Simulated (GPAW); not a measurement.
Here is a GPAW 26.7.0 calculation.

Contents of run.py:

```python
from ase import Atoms
from ase.calculators.mixing import SumCalculator
from ase.filters import FrechetCellFilter
from ase.io import write
from ase.optimize import BFGS
from dftd3.ase import DFTD3
from gpaw import GPAW, PW, setup_paths

setup_paths.insert(0, '.')

atoms = Atoms(['Nb', 'W'],
              cell=[[0.0, 2.67934, 2.67934],
                    [2.67934, 0.0, 2.67934],
                    [2.67934, 2.67934, 0.0]],
              scaled_positions=[[0.0, 0.0, 0.0],
                                [0.5, 0.5, 0.5]],
              pbc=True)

calc = GPAW(mode=PW(600),
            xc='BLYP',
            kpts={'size': (9, 9, 9), 'gamma': True},
            occupations={'name': 'fermi-dirac', 'width': 0.05},
            nbands=26,
            convergence={'density': 1e-05, 'forces': 0.0001},
            eigensolver='davidson',
            maxiter=150,
            txt='gpaw.txt')
atoms.calc = SumCalculator([calc, DFTD3(method='blyp', damping='d3zero')])
opt = BFGS(FrechetCellFilter(atoms), trajectory='relax.traj', logfile='-')
done = opt.run(fmax=0.02, steps=60)
calc.write('gs.gpw')
write('result.traj', atoms)
print('Converged:', done)
print('Cell:', atoms.cell.cellpar().round(4))
print('Volume:', round(atoms.get_volume(), 4))
print(atoms.get_scaled_positions().round(5))
```

Potentials or basis: PAW data sets generated in the run's folder for this functional, pw.

Launch:

```sh
$ gpaw-setup -f BLYP Nb W
$ OMP_NUM_THREADS=1 python run.py
```

(1) What does it give for the dispersion energy per atom?

(2) Predict the relaxed cell.

Answers

(1) -1.037 eV.

(2) a = 3.773 Å, b = 3.773 Å, c = 3.773 Å, α = 60.00°, β = 60.00°, γ = 60.00°.

Caveat: the real-space grid changes only in steps as the cell moves.

Time and hardware: the BLYP+D3 cell relaxation behind this (2 atoms in its input) took 52 s (wall time) on one thread of Intel Xeon Platinum 8488C (Sapphire Rapids). The host was shared, so the time is rough.
